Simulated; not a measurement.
Computed with DFT PBE, scalar-relativistic, plane waves, PAW. All cells share a 420 eV cutoff and Γ-centred k meshes spaced at most about 0.3 Å⁻¹ (about 0.25 or finer for metals, 2π included). No spin polarisation.

Each guess is relaxed in cell and atoms at zero pressure, on a coarse mesh first where it starts far from rest and then on a converged one. The steps can't lower the symmetry of the start, but it can rise. Energies are static (0 K, no zero-point motion).

Two unrelaxed guesses for IrRh2:

A.

```xyz
6
Lattice="2.6901 0.0000 0.0000 -1.3451 2.3297 0.0000 0.0000 0.0000 13.1936" Properties=species:S:1:pos:R:3 pbc="T T T"
Ir    0.0000    1.5532    5.4974
Ir    1.3451    0.7766    7.6962
Rh    0.0000    1.5532    9.8952
Rh    0.0000    1.5532    1.0994
Rh    1.3451    0.7766   12.0942
Rh    1.3451    0.7766    3.2984
```

B.

```xyz
6
Lattice="2.7059 0.0000 0.0000 -1.3529 2.3434 0.0000 0.0000 0.0000 13.0406" Properties=species:S:1:pos:R:3 pbc="T T T"
Ir    0.0000    1.5622    9.7804
Ir    1.3529    0.7811    3.2601
Rh    0.0000    1.5622    1.0867
Rh    0.0000    1.5622    5.4336
Rh    1.3529    0.7811   11.9539
Rh    1.3529    0.7811    7.6069
```

Problem. Do they relax into the same structure? If not, which is lower?

Solution. No. B ends lower, by 12 meV/atom. A: P-3m1 at 13.8 Å³/atom → P-3m1 at 14.3 Å³/atom; B: P6_3/mmc at 13.8 Å³/atom → P6_3/mmc at 14.2 Å³/atom. Counting all near atoms (those within 1.25 times the shortest distance at each site), the end of A and the end of B both have Ir 12, Rh 12. End of A. Conventional cell: a = 2.733 Å, c = 13.220 Å. Around Ir lie 3 Rh at 2.72 Å and 9 Ir at 2.72–2.73 Å; Rh on its first site is surrounded by 9 Rh at 2.71–2.73 Å and 3 Ir at 2.72 Å; Rh on its second site has 12 Rh at 2.69–2.73 Å. End of B. Conventional cell: a = 2.732 Å, c = 13.224 Å. Ir has 6 Rh at 2.70 Å and 6 Ir at 2.73 Å; around Rh lie 3 Ir at 2.70 Å and 9 Rh at 2.73 Å.

Ends held by symmetry can be saddle points. Neither end is the lowest form computed: that has Ir and Rh ordered on fcc sites, space group P-3m1 (No. 164) and lies 44 meV/atom below the better end. The k mesh leaves some 4 meV/atom of noise in the energy of each metallic cell. Spin–orbit coupling, which can matter for Ir, is left out. Some candidate types were left out of the draw beforehand, so a known form may be missing.
